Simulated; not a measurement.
An input (plane waves, PAW) for ScPt (CsCl-type structure) that has something wrong with it:

```yaml
crystal:
  lattice:
    - [3.2861571683, 0.0, 0.0]
    - [0.0, 3.2861571683, 0.0]
    - [0.0, 0.0, 3.2861571683]
  atoms:
    - { symbol: Sc, position: [0.0, 0.0, 0.0], spin: 2.0 }
    - { symbol: Pt, position: [0.5, 0.5, 0.5] }
basis:
  ecutwfc: 500
  ecutrho_ratio: 4
kpoints:
  mp_grid: { grid: [10, 10, 10] }
hamiltonian:
  xc: r2scan
scf:
  occupations: { method: gaussian, width: 0.05 }
  max_iter: 50
output:
  forces: true
  stress: true
```

Launched as:
```sh
dft run input.yaml --threads 2 --pin off --max-ram 2662MiB --backend cpu --events-out ev --progress --plain --runs-dir out
```

Task: What is wrong with it?

Result: A moment without spin polarisation. Against the sound input: crystal.atoms[0].spin: 2.0 (the cap on iterations is only a precaution).

What the program printed:

```
Error: inconsistent input (magnetization.spin_polarized): false but per-atom `spin:`, `per_species`, `initial_magnetization`, `magnetic_field`, or `spin_locking` is set
```

The input was refused before any iteration. Run time: 0.02 s on 2 threads of Arm Neoverse V2, with other jobs on the host, peak memory 0.03 GiB. The run before the change (r²SCAN, 500 eV, 10×10×10 mesh) gave:

| run | P (GPa) | gap on the mesh (eV) | cell moment (μB) | largest force component (eV/Å) |
| --- | --- | --- | --- | --- |
| sound | 0.0 | metal | – | 0.000 |

The start was a prototype's sites filled with these elements; the Crystallography Open Database holds the compound in this structure.
